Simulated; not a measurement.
The system is CuO.

```
Cu O
1.0
     3.17550    0.00000    0.00000
     0.00000    3.17550    0.00000
     0.00000    0.00000    4.64953
Cu O
2 2
Direct
  0.00000 0.00000 0.00000
  0.50000 0.50000 0.00000
  0.50000 0.00000 0.26700
  0.00000 0.50000 0.73300
```

The cell was built by a generator and needn't be a form met in nature.

Base run:

```yaml
Program: an electronic-structure code
Functional: PBE
Potentials_or_basis: built-in PAW
Cutoff: 300 eV
Density_cutoff: 1200 eV
k_mesh: 8 × 8 × 6
Occupations: fermi-dirac, width 0.05 eV
Spin: no spin polarisation
```

Its results: band gap on the k mesh none (metal or under the smearing width); pressure 16.0 GPa; largest force 1.031 eV/Å.

Problem. The run is repeated on the same cell with these changes: cutoff from 300 eV to 420 eV (not typed: the program's choice for these potentials); k mesh from 8 × 8 × 6 to 3 × 3 × 2. What comes out?

Solution. Band gap on the k mesh none (metal or under the smearing width); pressure 16.7 GPa; largest force 1.013 eV/Å.

Caveats: some runs use coarse meshes; so large a pressure means that the cell lies far from this level's equilibrium, or that cutoff or potentials fall short; the run has no spin polarisation; semilocal functionals often make such compounds metallic where correlation or magnetic order opens a gap, which also shifts bond lengths; forces of over 1 eV/Å show positions far from the minimum, so gaps and moduli don't describe the material at rest; the pressure holds a Pulay correction of +36.9 GPa for the finite cutoff (some runs); the cutoff lies under the one recommended for these potentials (some runs).

Of two timed runs behind this (PBE single point; inputs of 4 atoms), the shorter took 0.59 s of wall time and the longer 1.5 s, on 2 threads of Arm Neoverse V1 or Arm Neoverse V2. Launch command: `dft run input.yaml --threads 2 --pin off --max-ram 5632MiB --backend cpu --events-out ev --progress --plain --runs-dir out`. The hosts were shared, and the program was a development build.
